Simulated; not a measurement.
LuPO4 (scheelite structure)

Level of theory: DFT, PBE, scalar-relativistic, no spin polarisation; plane waves to 420 eV with PAW datasets, Γ-centred 8×8×8 mesh, 0.05 eV Gaussian smearing. The datasets are the program's generated set soft_2.

```yaml
crystal:
  lattice:
    - [-2.40187, 2.40187, 5.58031]
    - [2.40187, -2.40187, 5.58031]
    - [2.40187, 2.40187, -5.58031]
  atoms:
    - { symbol: P, position: [0.25000, 0.75000, 0.50000] }
    - { symbol: P, position: [0.50000, 0.50000, 0.00000] }
    - { symbol: Lu, position: [0.75000, 0.25000, 0.50000] }
    - { symbol: Lu, position: [0.00000, 0.00000, 0.00000] }
    - { symbol: O, position: [0.08009, 0.95395, 0.38612] }
    - { symbol: O, position: [0.56783, 0.69396, 0.61388] }
    - { symbol: O, position: [0.70395, 0.81783, 0.37387] }
    - { symbol: O, position: [0.44396, 0.33009, 0.62613] }
    - { symbol: O, position: [0.66991, 0.29605, 0.11388] }
    - { symbol: O, position: [0.18217, 0.55604, 0.88612] }
    - { symbol: O, position: [0.04605, 0.43217, 0.12613] }
    - { symbol: O, position: [0.30604, 0.91991, 0.87387] }
```

The compound is reported in the structure type of the start.

The cell has space group I4_1/a (read at 0.01 Å). In it the stress is -0.01, -0.01, 0.02, 0.00, 0.00, 0.00 GPa and the largest force component 0.004 eV/Å. Each change below starts from this cell, without further relaxation. Stress is in GPa, positive in compression, in the order xx, yy, zz, yz, xz, xy; energies are counted from the cell above.

**Question.** What happens when atom 11 (O) is moved by 0.05 Å along y?

**Answer.** The energy changes by 18.5 meV per cell, and the force on it along the shift is -0.737 eV/Å (−F/u = 14.75 eV/Å²). Stress: 0.52, 0.32, 0.28, 0.23, 0.39, 0.50. The gap on the mesh goes from 5.81 eV to 5.80 eV.
```tsv
atom	Fx (eV/Å)	Fy	Fz
P1	0.329	0.384	0.205
P2	-0.006	-0.003	-0.013
Lu3	0.043	-0.011	-0.023
Lu4	-0.020	0.008	-0.021
O5	-0.053	-0.019	-0.054
O6	0.054	0.132	0.162
O7	-0.010	0.009	0.025
O8	0.028	0.186	-0.006
O9	0.006	0.006	-0.002
O10	-0.006	0.001	-0.016
O11	-0.434	-0.737	-0.281
O12	0.069	0.045	0.023
```
In a harmonic crystal the energy would rise by −½F·u = ½ × 14.75 × 0.05² eV = 18.4 meV, which matches.

**Question.** What happens when atom 10 (O) is moved by 0.02 Å along y?

**Answer.** The energy changes by 4.7 meV per cell, and the force on it along the shift is -0.479 eV/Å (−F/u = 23.93 eV/Å²). Stress: 0.07, 0.52, 0.25, 0.40, -0.15, -0.26.
| atom | Fx (eV/Å) | Fy | Fz |
| --- | --- | --- | --- |
| P1 | -0.001 | 0.008 | 0.000 |
| P2 | -0.125 | 0.321 | 0.196 |
| Lu3 | -0.009 | 0.000 | -0.014 |
| Lu4 | -0.007 | -0.002 | 0.003 |
| O5 | -0.010 | -0.005 | 0.005 |
| O6 | 0.003 | 0.020 | -0.007 |
| O7 | 0.014 | 0.053 | 0.056 |
| O8 | -0.014 | -0.009 | 0.011 |
| O9 | -0.029 | 0.091 | 0.007 |
| O10 | 0.177 | -0.479 | -0.254 |
| O11 | 0.001 | -0.001 | 0.000 |
| O12 | -0.001 | 0.003 | -0.005 |
In a harmonic crystal the energy would rise by −½F·u = ½ × 23.93 × 0.02² eV = 4.8 meV, which matches.

**Question.** What stress follows from an engineering strain of 1 % in xy, atoms carried along?

**Answer.** -0.06, 0.09, 0.03, 0.00, 0.00, -1.70 GPa; the energy changes by 6.6 meV per cell. The gap on the mesh goes from 5.81 eV to 5.78 eV.
```
atom  Fx (eV/Å)      Fy      Fz
  P1      0.000   0.000  -0.301
  P2      0.000   0.000   0.301
 Lu3      0.000   0.000  -0.067
 Lu4      0.000   0.000   0.067
  O5      0.075  -0.098   0.083
  O6     -0.075   0.098   0.083
  O7     -0.102  -0.077  -0.083
  O8      0.102   0.077  -0.083
  O9     -0.075   0.098  -0.083
 O10      0.075  -0.098  -0.083
 O11      0.102   0.077   0.083
 O12     -0.102  -0.077   0.083
```
The change of the stress over the strain gives a clamped-atom stiffness of about 170 GPa for this component.
In a harmonic crystal the energy would rise by V(½Cε² − σ₀ε), with σ₀ the stress of the unstrained cell, = 6.8 meV, which matches.

**Question.** What stress follows from an engineering strain of 3 % in yz, atoms carried along?

**Answer.** 0.09, 0.28, 0.22, -4.78, 0.00, -0.02 GPa; the energy changes by 57.5 meV per cell. The gap on the mesh goes from 5.81 eV to 5.79 eV.
```
atom  Fx (eV/Å)      Fy      Fz
  P1     -0.663   0.593  -0.032
  P2      0.663  -0.593   0.032
 Lu3     -0.032  -0.090  -0.007
 Lu4      0.032   0.090   0.007
  O5      0.188  -0.495   0.450
  O6      0.166  -0.442  -0.415
  O7     -0.167  -0.102  -0.155
  O8     -0.174  -0.116   0.169
  O9     -0.188   0.495  -0.450
 O10     -0.166   0.442   0.415
 O11      0.167   0.102   0.155
 O12      0.174   0.116  -0.169
```
The change of the stress over the strain gives a clamped-atom stiffness of about 159 GPa for this component.
In a harmonic crystal the energy would rise by V(½Cε² − σ₀ε), with σ₀ the stress of the unstrained cell, = 57.6 meV, which matches.

**Question.** All atoms and the cell are disturbed at random:
```xyz
12
Lattice="-2.5135 2.3299 5.6067 2.3063 -2.4494 5.5689 2.4884 2.4243 -5.6581" Properties=species:S:1:pos:R:3 pbc="T T T"
P     2.3930   -0.0254    2.7520
P    -0.1126   -0.0696    5.5985
Lu   -0.0521    2.2955    2.8234
Lu   -0.0481    0.0645    0.0305
O     2.9579   -1.1999    3.5115
O     1.7175    1.0336    3.5847
O     1.0181    0.5261    6.3712
O     1.1673    1.7548    0.8121
O    -0.6910    1.1591    4.7628
O     3.0148    1.2663   -0.9377
O     1.2038   -0.6905    1.9400
O     3.5535    0.5707    1.8885
```
Give the energy change, the stress and the forces.

**Answer.** 583.6 meV per cell; stress 3.52, 8.21, 3.82, 5.09, 6.32, -0.89 GPa. The gap on the mesh goes from 5.81 eV to 5.64 eV.
```
atom  Fx (eV/Å)      Fy      Fz
  P1     -1.253  -1.303  -2.216
  P2     -2.779   0.878  -0.706
 Lu3      0.112   0.764  -0.412
 Lu4      0.524  -0.919  -0.063
  O5      1.072  -1.708   1.568
  O6     -0.546   2.210   1.076
  O7      2.123   0.916   1.808
  O8      1.171   0.036  -1.248
  O9     -0.258  -0.699   0.443
 O10      0.109  -1.128  -0.101
 O11      0.051   0.657  -0.243
 O12     -0.325   0.294   0.093
```

Kohn–Sham gaps of semilocal functionals lie under measured ones, often by a third or more. These numbers lack spin–orbit coupling.

Run times: 6 timed runs behind this (PBE single point; inputs of 12 atoms) took 24 to 93 s of wall time each (median 62 s), on 4 threads of Intel Xeon Platinum 8259CL (Skylake/Cascade Lake). Launch command: `dft run input.yaml --threads 4 --pin off --max-ram 8192MiB --backend cpu --events-out ev --progress --plain --runs-dir out`. The hosts were shared with other jobs. The program was a development build.
